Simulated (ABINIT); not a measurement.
A calculation with ABINIT 10.8.3 (patched build) of BPt (native input, structure from a POSCAR):

Contents of run.abi:

```
# Pseudopotentials
pp_dirpath "./"
pseudos "B.GGA_PBE-JTH.xml, Pt.GGA_PBE-JTH.xml"

# Structure
structure "poscar:POSCAR"
natom 2

# Plane-wave basis
ecut 16.0
pawecutdg 32.0
pawxcdev 0

# k points
kptopt 1
ngkpt 12 12 12
nshiftk 1
shiftk 0.0 0.0 0.0

# Exchange and correlation
ixc 11

# Bands and occupations
nband 11
occopt 3
tsmear 0.05 eV

# SCF cycle
nstep 100
tolvrs 1.0e-9

# Output
iomode 3
prtwf 0
prtden 0
prteig 0
prtebands 0
```

The input POSCAR:

```
BPt
1.0
   -1.6113195500      1.6113195500      2.2516265200
    1.6113195500     -1.6113195500      2.2516265200
    1.6113195500      1.6113195500     -2.2516265200
B Pt
1 1
Direct
    0.5000000000      0.5000000000      0.0000000000  B
    0.0000000000      0.0000000000      0.0000000000  Pt
```

Potentials or basis: JTH PAW PBE v2.0.

Run with:

```console
$ abinit run.abi > log 2>&1
```

The cell was built by a generator and needn't be a form met in nature.

**Question.** Write the same calculation in another form: ASE script, Cartesian positions.

**Answer.** As run:

File run.py:

```python
import json, os
import numpy as np
from ase.units import GPa
from ase.calculators.abinit import Abinit, AbinitProfile
from ase.io import read

atoms = read('BPt.xyz')

profile = AbinitProfile(command='abinit', pp_paths=[os.path.abspath('pseudos')])
params = dict(
    pps='pawxml', xc='PBE',
    ecut=435.3822,
    pawecutdg=870.7644,
    pawxcdev=0,
    kptopt=1,
    ngkpt=[12, 12, 12],
    nshiftk=1,
    shiftk=[0.0, 0.0, 0.0],
    ixc=11,
    nband=11,
    occopt=3,
    tsmear=0.05,
    nstep=100,
    tolvrs=1e-09,
    prtwf=0,
    prtden=0,
)

atoms.calc = Abinit(profile=profile, directory='run', **params)
energy = atoms.get_potential_energy()
forces = atoms.get_forces()
stress = atoms.get_stress()
print(f'energy {energy:.6f} eV')
print('forces (eV/A)')
print(np.round(forces, 5))
print('stress (GPa, Voigt, tension positive)', np.round(stress / GPa, 4))
json.dump(dict(energy=energy, forces=forces.tolist(), stress=stress.tolist(), cell=atoms.cell.tolist(), frac=atoms.get_scaled_positions(wrap=False).tolist()), open('results.json', 'w'))
```

File BPt.xyz:

```xyz
2
Lattice="-1.6113195500 1.6113195500 2.2516265200 1.6113195500 -1.6113195500 2.2516265200 1.6113195500 1.6113195500 -2.2516265200" Properties=species:S:1:pos:R:3 pbc="T T T"
B      0.0000000000      0.0000000000      2.2516265200
Pt     0.0000000000      0.0000000000      0.0000000000
```

Potentials or basis: JTH PAW PBE v2.0.

Run with:

```bash
$ python run.py
```

Both were run:

|  | native input, structure from a POSCAR | ASE script, Cartesian positions |
| --- | --- | --- |
| Pressure | -0.2 GPa | -0.2 GPa |
| Band gap on the k mesh | none (metal or under the smearing width) | none (metal or under the smearing width) |
| Valence electrons inside the program's atomic spheres | B 1.60; Pt 8.74 | B 1.60; Pt 8.74 |

Keys that steer only the numerical path or the files written may differ.

Timing: of two timed runs behind this (PBE single point; inputs of 2 atoms), the shorter took 55 s of wall time and the longer 56 s, on one thread of Arm Neoverse V1. The hosts were shared with other jobs, which can slow a run.
